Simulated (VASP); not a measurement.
# KI (Fm-3m) in VASP: single point with PBE

Aim: the single point of KI with PBE.

Everything below comes from runs of VASP 6.6.1. Logs are shortened: lines on timing, memory, paths and dates and some standing lists are left out, and cuts for length are marked.

**The experiment to reproduce.**

From a printed reference work, monograph, for a bulk crystal of KI: band gap 6.32 eV.

The results are compared with them further down.

### Step 1. The cell of the first run

Symmetry: Fm-3m, No. 225, cubic system. The conventional cell has a = 7.049 Å, b = 7.049 Å, c = 7.049 Å, α = 90.00°, β = 90.00°, γ = 90.00°. Within 4.6 Å of K (site symmetry m-3m) lie 6 I at 3.52 Å. Within 4.6 Å of I (site symmetry m-3m) lie 6 K at 3.52 Å.

### Step 2. Single point, PBE

INCAR

```
SYSTEM = KI
  PREC = Accurate
  ENCUT = 520
  EDIFF = 1E-6
  ISMEAR = -1
  SIGMA = 0.01
  LREAL = .FALSE.
  LASPH = .TRUE.
  NELM = 100
  ALGO = Normal
  ISIF = 2
  LWAVE = .FALSE.
  LCHARG = .FALSE.
  GGA = PE
  NBANDS = 15
  ISYM = 0
```

KPOINTS

```
Automatic mesh
0
Gamma
  8 8 8
  0.5 0.5 0.5
```

POSCAR

```
KI
1.0
    0.0000000000      3.5245500000      3.5245500000
    3.5245500000      0.0000000000      3.5245500000
    3.5245500000      3.5245500000      0.0000000000
K I
1 1
Direct
    0.0000000000      0.0000000000      0.0000000000
    0.5000000000      0.5000000000      0.5000000000
```

Potentials or basis: VASP PAW PBE potentials, release 64 (K_sv, I).

Run with:

```
cat potpaw_PBE.64/K_sv/POTCAR potpaw_PBE.64/I/POTCAR > POTCAR
mpirun -np 1 vasp_std > vasp.out
```

OUTCAR:

```text
SYSTEM = KI
   PREC = Accurate
   ENCUT = 520
   EDIFF = 1E-6
   ISMEAR = -1
   LREAL = .FALSE.
   LASPH = .TRUE.
   NELM = 100
   ISIF = 2
   GGA = PE
   ISYM = 0

 ion  position               nearest neighbor table
   1  0.000  0.000  0.000-   2 3.52   2 3.52   2 3.52   2 3.52   2 3.52   2 3.52
   2  0.500  0.500  0.500-   1 3.52   1 3.52   1 3.52   1 3.52   1 3.52   1 3.52

IMPORTANT INFORMATION: All symmetrisations will be switched off!
NOSYMM: (Re-)initialisation of all symmetry stuff for point group C_1.

----------------------------------------------------------------------------------------

                                     Primitive cell

  volume of cell :      87.5671

  direct lattice vectors                    reciprocal lattice vectors
     0.000000000  3.524550000  3.524550000    -0.141862082  0.141862082  0.141862082
     3.524550000  0.000000000  3.524550000     0.141862082 -0.141862082  0.141862082
     3.524550000  3.524550000  0.000000000     0.141862082  0.141862082 -0.141862082

  length of vectors
     4.984466411  4.984466411  4.984466411     0.245712333  0.245712333  0.245712333

  position of ions in fractional coordinates (direct lattice)
     0.000000000  0.000000000  0.000000000
     0.500000000  0.500000000  0.500000000

  ion indices of the primitive-cell ions
   primitive index   ion index
                 1           1
                 2           2

----------------------------------------------------------------------------------------

 KPOINTS: Automatic mesh

Automatic generation of k-mesh.
 Grid dimensions read from file:
 generate k-points for:    8    8    8

 Generating k-lattice:

  Cartesian coordinates                     Fractional coordinates (reciprocal lattice)
    -0.017732760  0.017732760  0.017732760     0.125000000  0.000000000  0.000000000
     0.017732760 -0.017732760  0.017732760     0.000000000  0.125000000  0.000000000
     0.017732760  0.017732760 -0.017732760     0.000000000  0.000000000  0.125000000

  Length of vectors
     0.030714042  0.030714042  0.030714042

  Shift w.r.t. Gamma in fractional coordinates (k-lattice)
     0.500000000  0.500000000  0.500000000

 Subroutine IBZKPT returns following result:
 ===========================================

 Found   1024 irreducible k-points:

 Following reciprocal coordinates:
            Coordinates               Weight
  0.062500  0.062500  0.062500      2.000000
  0.062500  0.000000  0.000000      2.000000
  0.000000  0.000000 -0.062500      2.000000
  0.000000  0.062500  0.000000      2.000000
  0.187500  0.062500  0.062500      2.000000
  0.062500  0.187500  0.062500      2.000000
[... 16 lines left out ...]
  0.000000  0.250000 -0.062500      2.000000
  0.250000  0.000000 -0.062500      2.000000
 [... further k-points ...]
   k-points           NKPTS =   1024   k-points in BZ     NKDIM =   1024   number of bands    NBANDS=     15
   number of dos      NEDOS =    301   number of ions     NIONS =      2
   total plane-waves  NPLWV =  64000
   dimension x,y,z NGX =    40 NGY =   40 NGZ =   40
   dimension x,y,z NGXF=    80 NGYF=   80 NGZF=   80
   ions per type =               1   1
   NGX,Y,Z   is equivalent  to a cutoff of  13.34, 13.34, 13.34 a.u.
   NGXF,Y,Z  is equivalent  to a cutoff of  26.68, 26.68, 26.68 a.u.
 SYSTEM =  KI
   PREC   = accura    normal or accurate (medium, high low for compatibility)
   ISTART =      0    job   : 0-new  1-cont  2-samecut
   ICHARG =      2    charge: 1-file 2-atom 10-const
   ISPIN  =      1    spin polarized calculation?
   LNONCOLLINEAR =      F non collinear calculations
   LSORBIT =      F    spin-orbit coupling
   LASPH  =      T    aspherical Exc in radial PAW
   ENCUT  =  520.0 eV  38.22 Ry    6.18 a.u.   9.27  9.27  9.27*2*pi/ulx,y,z
   NELM   =    100;   NELMIN=  2; NELMDL= -5     # of ELM steps
   EDIFF  = 0.1E-05   stopping-criterion for ELM
   LREAL  =      F    real-space projection
   EDIFFG = 0.1E-04   stopping-criterion for IOM
   NSW    =      0    number of steps for IOM
   IBRION =     -1    ionic relax: 0-MD 1-quasi-New 2-CG
   NFREE  =      0    steps in history (QN), initial steepest desc. (CG)
   ISIF   =      2    stress and relaxation
   ISYM   =      0    0-nonsym 1-usesym 2-fastsym
   POTIM  = 0.5000    time-step for ionic-motion
   TEBEG  =    0.0;   TEEND  =   0.0 temperature during run
   PSTRESS=    0.0 pullay stress
   NELECT =      16.0000    total number of electrons
   NUPDOWN=      -1.0000    fix difference up-down
   EMIN   =  10.00;   EMAX   =-10.00  energy-range for DOS
   EFERMI =   0.00;   METHOD = LEGACY
   ISMEAR =    -1;   SIGMA  =   0.01  broadening in eV -4-tet -1-fermi 0-gaus
   EFERMI_NEDOS =   21; number of points for ismear=-14 and -15
   IALGO  =     38    algorithm
   IMIX   =      4    mixing-type and parameters
     AMIX     =   0.40;   BMIX     =  1.00
     AMIX_MAG =   1.60;   BMIX_MAG =  1.00
  volume/ion in A,a.u.               =      43.78       295.47
  Fermi-wavevector in a.u.,A,eV,Ry     =   0.928969  1.755497 11.741598  0.862983
  Thomas-Fermi vector in A             =   2.055202
   LORBIT       =      0    0 simple, 1 ext, 2 COOP (PROOUT), +10 PAW based schemes
   GGA     = PE    functional components
   LHFCALC =     F    Hartree Fock is set to
   AEXX    =    0.0000 exact exchange contribution
   IVDW    =     0    specifies the selected vdW correction
   LEPSILON=     F    determine dielectric tensor
   LRPA    =     F    only Hartree local field effects (RPA)
 non-spin polarized calculation
  energy-cutoff  :      520.00
  volume of cell :       87.57
 maximum number of plane-waves:      2376
 NGX is ok and might be reduce to    40

 number of electron      15.9999999 magnetization

 Free energy of the ion-electron system (eV)
  ---------------------------------------------------
  ext. energy  EPLUGINS =         0.00000000
  ---------------------------------------------------
  free energy    TOTEN  =        -5.55382343 eV

  energy without entropy =       -5.55382343  energy(sigma->0) =       -5.55382343

 E-fermi :  -0.0944     XC(G=0):  -7.2054

 val. band max:       -0.3937736444   @ k =   0.0625   0.0000   0.0000
 cond. band min:       3.7043478620   @ k =   0.0000   0.0625   0.0000
 fundamental gap:      4.0981215063
 Fermi energy:        -0.0944263864

 k-point     1 :       0.0625    0.0625    0.0625
  band No.  band energies     occupation
      1     -28.8691      2.00000
      2     -12.3644      2.00000
      3     -12.3578      2.00000
      4     -12.3578      2.00000
      5     -10.8805      2.00000
      6      -0.4511      2.00000
      7      -0.3938      2.00000
      8      -0.3938      2.00000
      9       3.7043      0.00000
     10       6.0888      0.00000
     11       6.1583      0.00000
     12       6.1583      0.00000
     13       6.8819      0.00000
     14       6.8819      0.00000
     15       9.5569      0.00000

 k-point     2 :       0.0625    0.0000    0.0000
  band No.  band energies     occupation
      1     -28.8691      2.00000
      2     -12.3644      2.00000
      3     -12.3578      2.00000
      4     -12.3578      2.00000
      5     -10.8805      2.00000
      6      -0.4511      2.00000
      7      -0.3938      2.00000
      8      -0.3938      2.00000
      9       3.7043      0.00000
     10       6.0888      0.00000
     11       6.1583      0.00000
     12       6.1583      0.00000
     13       6.8819      0.00000
     14       6.8819      0.00000
     15       9.5569      0.00000

 k-point     3 :       0.0000    0.0000   -0.0625
  band No.  band energies     occupation
      1     -28.8691      2.00000
      2     -12.3644      2.00000
      3     -12.3578      2.00000
      4     -12.3578      2.00000
      5     -10.8805      2.00000
      6      -0.4511      2.00000
      7      -0.3938      2.00000
      8      -0.3938      2.00000
      9       3.7043      0.00000
     10       6.0888      0.00000
     11       6.1583      0.00000
     12       6.1583      0.00000
     13       6.8819      0.00000
     14       6.8819      0.00000
     15       9.5569      0.00000

 k-point     4 :       0.0000    0.0625    0.0000
  band No.  band energies     occupation
      1     -28.8691      2.00000
      2     -12.3644      2.00000
      3     -12.3578      2.00000
      4     -12.3578      2.00000
      5     -10.8805      2.00000
      6      -0.4511      2.00000
      7      -0.3938      2.00000
      8      -0.3938      2.00000
      9       3.7043      0.00000
     10       6.0888      0.00000
     11       6.1583      0.00000
     12       6.1583      0.00000
     13       6.8819      0.00000
     14       6.8819      0.00000
     15       9.5569      0.00000
[... 307 lines left out ...]
 k-point    22 :       0.0625   -0.2500    0.0000
  band No.  band energies     occupation
      1     -28.8679      2.00000
      2     -12.4488      2.00000
      3     -12.3619      2.00000
      4     -12.3579      2.00000
      5     -10.7238      2.00000
      6      -1.2361      2.00000
      7      -0.5972      2.00000
      8      -0.5904      2.00000
      9       4.8490      0.00000
     10       6.1816      0.00000
     11       6.7632      0.00000
     12       6.9761      0.00000
     13       7.6428      0.00000
     14       7.7642      0.00000
     15       9.6979      0.00000

 k-point    23 :       0.0000    0.2500   -0.0625
  band No.  band energies     occupation
      1     -28.8679      2.00000
      2     -12.4488      2.00000
      3     -12.3619      2.00000
      4     -12.3579      2.00000
      5     -10.7238      2.00000
      6      -1.2361      2.00000
      7      -0.5972      2.00000
      8      -0.5904      2.00000
      9       4.8490      0.00000
     10       6.1816      0.00000
     11       6.7632      0.00000
     12       6.9761      0.00000
     13       7.6428      0.00000
     14       7.7642      0.00000
     15       9.6979      0.00000

 k-point    24 :       0.2500    0.0000   -0.0625
  band No.  band energies     occupation
      1     -28.8679      2.00000
      2     -12.4488      2.00000
      3     -12.3619      2.00000
      4     -12.3579      2.00000
      5     -10.7238      2.00000
      6      -1.2361      2.00000
      7      -0.5972      2.00000
      8      -0.5904      2.00000
      9       4.8490      0.00000
     10       6.1816      0.00000
     11       6.7632      0.00000
     12       6.9761      0.00000
     13       7.6428      0.00000
     14       7.7642      0.00000
     15       9.6979      0.00000

 [... further k-points ...]

------------------------ aborting loop because EDIFF is reached ----------------------------------------

  FORCE on cell =-STRESS in cart. coord.  units (eV):
  Direction    XX          YY          ZZ          XY          YZ          ZX
  --------------------------------------------------------------------------------------
  -------------------------------------------------------------------------------------
  Total        0.3918480      0.3918492      0.3918483      0.0000012      0.0000003      0.0000011
  in kB        7.1694731      7.1694941      7.1694774      0.0000216      0.0000051      0.0000197
  external PRESSURE =       7.1694815 kB  Pullay stress =       0.0000000 kB

 VOLUME and BASIS-vectors are now :
 -----------------------------------------------------------------------------
  energy-cutoff  :      520.00
  volume of cell :       87.57
      direct lattice vectors                 reciprocal lattice vectors
     0.000000000  3.524550000  3.524550000    -0.141862082  0.141862082  0.141862082
     3.524550000  0.000000000  3.524550000     0.141862082 -0.141862082  0.141862082
     3.524550000  3.524550000  0.000000000     0.141862082  0.141862082 -0.141862082

 POSITION                                       TOTAL-FORCE (eV/Angst)
 -----------------------------------------------------------------------------------
      0.00000      0.00000      0.00000        -0.000000      0.000000     -0.000000
      3.52455      3.52455      3.52455         0.000000     -0.000000      0.000000
 -----------------------------------------------------------------------------------
    total drift:                                0.000000      0.000000     -0.000001

  FREE ENERGIE OF THE ION-ELECTRON SYSTEM (eV)
  ---------------------------------------------------
  free  energy   TOTEN  =        -5.5538234342 eV

  energy  without entropy=       -5.5538234342  energy(sigma->0) =       -5.55382343
```

Wall time 17 min (1 thread of Intel Xeon Platinum 8488C (Sapphire Rapids), shared host); peak memory 1.3 GiB.

What came out:

```yaml
Free_energy: -5.5538 eV
Pressure: 0.7 GPa
Band_gap_on_the_k_mesh: 4.10 eV
```

Caveat: spin-orbit coupling is left out, which moves the levels of the heavy elements; a shifted mesh leaves out Γ, where band edges can lie.

### Step 3. How close it comes

Step 2. A measured gap of KI is 6.32 eV (a printed reference work, monograph); the calculated 4.10 eV misses it by -2.22 eV. Spin-orbit coupling on I is left out. The value is that of PBE on a finite k mesh, which can miss the band edges, without temperature or zero-point motion. Semilocal functionals fall short of measured gaps as a rule.
